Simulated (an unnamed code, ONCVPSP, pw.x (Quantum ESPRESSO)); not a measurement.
# Equation-of-state test of one ONCV potential (tungsten (W))

| Item | Value |
| --- | --- |
| Element | W (Z = 74) |
| Generator | ONCVPSP 4.0.1.1 (patched build) |
| Type | optimised norm-conserving Vanderbilt (ONCV) |
| Functional | LDA (Perdew-Wang 92) |
| Relativity | scalar-relativistic |
| Frozen core | [Kr] 4d10 4f14 |
| Valence charge | 14 |
| Reference configuration | 5s2 5p6 5d4 6s2 |
| Partial waves | 5s+6s: rc 2.05 bohr, ncon 5, nbas 9, qcut 4.5 1/bohr, 3 projectors, debl 3.4 Ha; 5p: rc 1.80 bohr, ncon 4, nbas 8, qcut 6.7 1/bohr, 2 projectors, debl 3.6 Ha; 5d: rc 1.70 bohr, ncon 3, nbas 6, qcut 6.5 1/bohr, 2 projectors, debl 3.4 Ha |
| Local potential | polynomial inside 1.60 bohr (lpopt 5, dvloc0 4 Ha) |
| Core correction | Teter function, fcfact 3.25, rcfact 1.5 |

Atomic tests: cutoffs needed: 14 Ha and 41 Ha (the cutoffs (Ha) at which the residual kinetic energy of the hardest occupied pseudo-wave falls to 1 and 0.1 mHa per electron); ghost test: no bound ghost flagged; no localised positive-energy state flagged; largest excitation error: -27 meV (all-electron minus pseudo) for 5s2 5p6 5d3 6s0, out of 4 test configurations.

Crystal test: bcc W in pw.x 7.5, no spin, 15³ k-points, Fermi–Dirac smearing 0.01 Ry, cutoffs 100/400 Ry. The lattice is a test structure that the element need not adopt, and mesh and smearing are coarse.

pw.x input:

```
&control
  calculation='scf', prefix='x', pseudo_dir='./', outdir='./tmp', tstress=.true., disk_io='none'
/
&system
  ibrav=0, nat=1, ntyp=1, ecutwfc=100, ecutrho=400, nbnd=15,
  occupations='smearing', smearing='fd', degauss=0.01
/
&electrons
  conv_thr=1e-09, mixing_beta=0.4, electron_maxstep=70
/
ATOMIC_SPECIES
W 1.0 W.UPF
CELL_PARAMETERS angstrom
  -1.56832228 1.56832228 1.56832228
  1.56832228 -1.56832228 1.56832228
  1.56832228 1.56832228 -1.56832228
ATOMIC_POSITIONS crystal
W 0.0000 0.0000 0.0000
K_POINTS automatic
15 15 15 0 0 0
```

```bash
pw.x < W.scf.in > W.scf.out
```

Task: How does the run end?

Result: It converges; the pressure is -4.09 GPa against -0.34 GPa from all-electron LAPW.  The log shows:

```
     charge density cutoff     =     400.0000  Ry
     scf convergence threshold =      1.0E-09
     Exchange-correlation= SLA  PW   NOGX NOGC
     number of k points=   120  Fermi-Dirac smearing, width (Ry)=  0.0100
     iteration #  1     ecut=   100.00 Ry     beta= 0.40
     total energy              =    -148.98075135 Ry
     estimated scf accuracy    <       0.03559692 Ry
     iteration #  2     ecut=   100.00 Ry     beta= 0.40
     total energy              =    -148.98087448 Ry
     estimated scf accuracy    <       0.00542402 Ry
     iteration #  3     ecut=   100.00 Ry     beta= 0.40
     total energy              =    -148.98147482 Ry
     estimated scf accuracy    <       0.00031932 Ry
     iteration #  4     ecut=   100.00 Ry     beta= 0.40
     total energy              =    -148.98148947 Ry
     estimated scf accuracy    <       0.00000464 Ry
     iteration #  5     ecut=   100.00 Ry     beta= 0.40
     total energy              =    -148.98149055 Ry
     estimated scf accuracy    <       0.00000019 Ry
     iteration #  6     ecut=   100.00 Ry     beta= 0.40
     total energy              =    -148.98149056 Ry
     estimated scf accuracy    <          1.8E-09 Ry
     iteration #  7     ecut=   100.00 Ry     beta= 0.40
     total energy              =    -148.98149056 Ry
     estimated scf accuracy    <          1.3E-09 Ry
     iteration #  8     ecut=   100.00 Ry     beta= 0.40
     the Fermi energy is    22.6073 ev
!    total energy              =    -148.98149056 Ry
     estimated scf accuracy    <          1.8E-11 Ry
     smearing contrib. (-TS)   =      -0.00229015 Ry
     The total energy is F=E-TS. E is the sum of the following terms:
     one-electron contribution =     -16.36844001 Ry
     hartree contribution      =      16.62059837 Ry
     xc contribution           =     -28.89362955 Ry
     ewald contribution        =    -120.33772921 Ry
     convergence has been achieved in   8 iterations
          total   stress  (Ry/bohr**3)                   (kbar)     P=      -40.93
     Message from routine punch:
     Nothing written, as per user request (disk_io='none')
```

Timing: one of the runs behind this, made with ONCVPSP, took 7.2 s of wall time on one thread of Arm Neoverse N1. Command: `oncvpsp.x < W.dat > W.out`. The machine was shared with other jobs, which can slow a run.
